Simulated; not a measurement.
**Energy ranking of TiSi8Mo3 structures**

The calculation used DFT PBE, scalar-relativistic, plane waves, PAW. All cells share a 420 eV cutoff and Γ-centred k meshes spaced at most about 0.3 Å⁻¹ (about 0.25 or finer for metals, 2π included). No spin polarisation.

Energies over the elements count from the elements' standard structures at the same level, with no fitted energy shifts.

These are static total energies at zero pressure. Only the structures computed here compete, so a lower one can exist. The k mesh leaves some 4 meV/atom of noise in the energy of each metallic cell.

Invented guesses were relaxed alike, and ends that match in structure were merged. ΔE counts from the first row. Coordination counts Si atoms around Mo and Ti (those within 1.25 times the shortest such distance or 1.15 times the sum of covalent radii, 1.27 where that leaves under three; a plus sign parts nearer from farther groups). The ends were matched against large subsets of the Crystallography Open Database and the Materials Project, so a missing match doesn't prove that a structure is unreported.

```tsv
#	reached from	type and space group	atoms	Å³/atom	coordination	ΔE (meV/atom)	gap on mesh (eV)	in databases	checks
1	Ti/Mo ordered on a cell of Si2Mo	Cmmm (No. 65)	12	13.7	Ti 10, Mo 10	0	0.00	no match	no imaginary mode on a 2×2×1 q mesh
2	Ti/Mo ordered on a cell of Si2Mo	P4/mmm (No. 123)	12	13.7	Ti 10, Mo 10	4	0.00	no match	no imaginary mode at Γ (other wave vectors untested)
3	Ti/Mo ordered on a cell of TiSi2	C222 (No. 21)	12	13.8	Ti 8+2, Mo 10	19	0.00	no match	-
```

The first two are tied within the noise. The first: Space group Cmmm (No. 65), orthorhombic, a = 4.567 Å, b = 7.928 Å, c = 9.100 Å. Ti is surrounded by 10 Si at 2.62–2.64 Å and 4 Mo at 3.23 Å; Si on a site of symmetry m2m is surrounded by 5 Si at 2.63–2.66 Å, 3 Ti at 2.63–2.64 Å, 2 Mo at 2.64 Å and 4 Si at 3.22 Å; around Si on a site of symmetry m lie 5 Si at 2.62–2.65 Å, 1 Ti at 2.62 Å, 4 Mo at 2.63–2.65 Å and 4 Si at 3.22–3.23 Å; around Si on a second site of symmetry m2m lie 5 Mo at 2.62–2.65 Å, 5 Si at 2.63–2.64 Å and 4 Si at 3.23 Å; Mo on a site of symmetry mm2 has 10 Si at 2.62–2.65 Å, 2 Mo at 3.22 Å and 2 Ti at 3.23 Å; 1 more site not described. Its energy over the elements is −0.47 eV/atom. Whether it is stable depends on the other phases of the system, which aren't compared here. An observed structure of this formula, if there is one, may be missing.

```xyz
12
Lattice="2.2833 -3.9642 0.0000 2.2833 3.9642 0.0000 0.0000 0.0000 9.1001" Properties=species:S:1:pos:R:3 pbc="T T T"
Ti    0.0000    0.0000    0.0000
Si    2.2833   -1.3293    0.0000
Si    2.2833    2.6539    6.8285
Si    2.2833   -1.3174    4.5500
Si    2.2833    2.6539    2.2716
Si    2.2833    1.3293    0.0000
Si    2.2833   -2.6539    6.8285
Si    2.2833    1.3174    4.5500
Si    2.2833   -2.6539    2.2716
Mo    2.2833    0.0000    6.8197
Mo    0.0000    0.0000    4.5500
Mo    2.2833    0.0000    2.2804
```

The second: Space group P4/mmm (No. 123), tetragonal, a = 4.551 Å, c = 7.948 Å. Ti is surrounded by 10 Si at 2.63–2.64 Å and 4 Mo at 3.22 Å; around Si on a site of symmetry 2mm lie 2 Ti at 2.63 Å, 3 Mo at 2.63–2.65 Å, 5 Si at 2.63–2.65 Å and 4 Si at 3.22 Å; Si on a site of symmetry 4mm is surrounded by 5 Si at 2.63–2.66 Å, 4 Mo at 2.64 Å, 1 Ti at 2.64 Å and 4 Si at 3.22 Å; Mo on a site of symmetry mmm is surrounded by 10 Si at 2.62–2.65 Å and 4 Mo at 3.22 Å; 2 more sites not described. Counting Si atoms around Mo and Ti, the first and the second both have Ti 10, Mo 10. Cells relaxed within their symmetry can be saddle points.

```cif
data_structure
_symmetry_space_group_name_H-M 'P4/mmm'
_symmetry_Int_Tables_number 123
_cell_length_a 4.5510
_cell_length_b 4.5510
_cell_length_c 7.9483
_cell_angle_alpha 90.000
_cell_angle_beta 90.000
_cell_angle_gamma 90.000
_cell_volume 164.62
loop_
_atom_site_label
_atom_site_type_symbol
_atom_site_symmetry_multiplicity
_atom_site_Wyckoff_symbol
_atom_site_fract_x
_atom_site_fract_y
_atom_site_fract_z
_atom_site_occupancy
Ti1 Ti 1 b 0.00000 0.00000 0.50000 1
Si1 Si 4 i 0.00000 0.50000 0.33398 1
Si2 Si 2 g 0.00000 0.00000 0.83264 1
Si3 Si 2 h 0.50000 0.50000 0.83583 1
Mo1 Mo 2 f 0.00000 0.50000 0.00000 1
Mo2 Mo 1 d 0.50000 0.50000 0.50000 1
```
